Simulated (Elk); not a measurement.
Rh (fcc type) with the speed of light scaled

```yaml
crystal:
  lattice:
    - [0.00000, 1.87720, 1.87720]
    - [1.87720, 0.00000, 1.87720]
    - [1.87720, 1.87720, 0.00000]
  atoms:
    - { symbol: Rh, position: [0.00000, 0.00000, 0.00000] }
```

The cell is held at a set volume and isn't relaxed, so it needn't be at zero pressure.

Level of theory: DFT with LDA, with spin–orbit coupling, in Elk 11.2.3 (with local patches); a Γ-centred 18×18×18 k mesh, Fermi–Dirac smearing of 0.082 eV, R·Kmax = 7.5, lmax = 8, sphere radii Rh 2.32 bohr, no spin polarisation. all-electron APW+lo with Dirac cores.

Elk's basis wasn't converged run by run.

The speed of light is multiplied by the factor in the first column at a fixed cell: 100 is the non-relativistic limit, and factors under 1 make relativity stronger than in nature. Core levels are depths below the Fermi level (valence top where gapped); d and s states are counted within 12 eV under the Fermi level. The bcc partner has the same volume and radius and a 18×18×18 mesh; energies are extrapolated to zero smearing.

| c/c0 | N(EF), interpolated DOS (states/eV/atom) | Rh 3s (eV) | Rh 3p splitting (eV) | centre of filled d (eV) | filled s in the sphere (e) | E(fcc) − E(bcc) (meV/atom) | sphere electrons − Z, Rh |
| --- | --- | --- | --- | --- | --- | --- | --- |
| 0.8 | ? | 611.1 | 40.57 | -3.13 | 0.35 | ? | -1.716 |
| 1 | 1.22 | 591.8 | 24.86 | -3.07 | 0.33 | -417.8 | -1.688 |
| 100 | 1.31 | 560.9 | 0.00 | -2.99 | 0.29 | -352.4 | ? |

(1) What belongs in the row "0.8", column "N(EF), interpolated DOS (states/eV/atom)"?

(2) Give the missing entry: row "0.8", column "E(fcc) − E(bcc) (meV/atom)".

(3) Give the missing entry: row "100", column "sphere electrons − Z, Rh".

(4) One more run gave N(EF), interpolated DOS (states/eV/atom) = 1.30, Rh 3s (eV) = 564.1, Rh 3p splitting (eV) = 2.59, centre of filled d (eV) = -3.00, filled s in the sphere (e) = 0.30, E(fcc) − E(bcc) (meV/atom) = -359.9, sphere electrons − Z, Rh = -1.641. By which factor was the speed of light scaled?

(5) How does the Rh 3p splitting scale with c?

Answers

(1) 1.19.

(2) -449.8.

(3) -1.635.

(4) 3. The s level of the table deepens steadily as c falls, which places it among the rows.

(5) From c/c0 = 0.8 to 1 it falls from 40.57 to 24.86 eV, a power of c^-2.20. First-order theory gives c^−2; the excess comes from higher orders in (Z/c)², which pull the p1/2 state in.

Time and hardware: 8 timed runs behind this took 87 to 93 s of wall time each (median 89 s), on one thread of Arm Neoverse V2. Launch command: `OMP_NUM_THREADS=1 elk`. The hosts were shared, so the times are rough.
